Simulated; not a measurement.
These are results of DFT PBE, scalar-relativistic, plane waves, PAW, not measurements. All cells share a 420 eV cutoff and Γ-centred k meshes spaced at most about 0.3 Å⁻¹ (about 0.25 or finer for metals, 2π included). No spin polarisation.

Each guess is relaxed in cell and atoms at zero pressure, on a coarse mesh first where it starts far from rest and then on a converged one. The steps can't lower the symmetry of the start, but it can rise. Energies are static (0 K, no zero-point motion).

Two unrelaxed guesses for Sn3PN:

A.

```yaml
crystal:
  lattice:
    - [4.72492, 0.00000, 0.00000]
    - [0.00000, 4.72492, 0.00000]
    - [0.00000, 0.00000, 4.72492]
  atoms:
    - { symbol: Sn, position: [0.50000, 0.00000, 0.50000] }
    - { symbol: Sn, position: [0.00000, 0.50000, 0.50000] }
    - { symbol: Sn, position: [0.50000, 0.50000, 0.00000] }
    - { symbol: P, position: [0.50000, 0.50000, 0.50000] }
    - { symbol: N, position: [0.00000, 0.00000, 0.00000] }
```

B.

```yaml
crystal:
  lattice:
    - [4.69424, 0.00000, 0.00000]
    - [0.00000, 4.69424, 0.00000]
    - [0.00000, 0.00000, 4.69424]
  atoms:
    - { symbol: Sn, position: [0.00000, 0.50000, 0.50000] }
    - { symbol: Sn, position: [0.50000, 0.50000, 0.00000] }
    - { symbol: Sn, position: [0.50000, 0.00000, 0.50000] }
    - { symbol: P, position: [0.00000, 0.00000, 0.00000] }
    - { symbol: N, position: [0.50000, 0.50000, 0.50000] }
```

Question: Where do they end, and which end is lower?

Answer: B ends lower, by 0.86 eV/atom. A: Pm-3m at 21.1 Å³/atom → Pm-3m (antiperovskite type) at 27.8 Å³/atom; B: Pm-3m at 20.7 Å³/atom → Pm-3m (antiperovskite type) at 22.0 Å³/atom. Counting N or P atoms around Sn (for each partner element, those within 1.25 times its shortest distance or 1.15 times the sum of covalent radii, where it is the nearest in units of that sum or under 1.3), the end of A and the end of B both have Sn 2. End of A. Conventional cell: a = 5.181 Å. Around Sn lie 2 P at 2.59 Å, 4 N at 3.66 Å and 8 Sn at 3.66 Å; P is surrounded by 6 Sn at 2.59 Å; N has 12 Sn at 3.66 Å (long against covalent radii, as for large ions). End of B. Conventional cell: a = 4.793 Å. Sn is surrounded by 2 N at 2.40 Å, 4 P at 3.39 Å and 8 Sn at 3.39 Å; P has 12 Sn at 3.39 Å; N is surrounded by 6 Sn at 2.40 Å.

Ends held by symmetry can be saddle points. Neither end is the lowest form computed: that has space group Amm2 (No. 38) and lies 189 meV/atom below the better end. Even the lowest of the cells shown lies +0.61 eV/atom against the elements. N stands nearly free of neighbours here, and without spin polarisation the energy of such atoms comes out too high. Some candidate types were left out of the draw beforehand, so a known form may be missing.
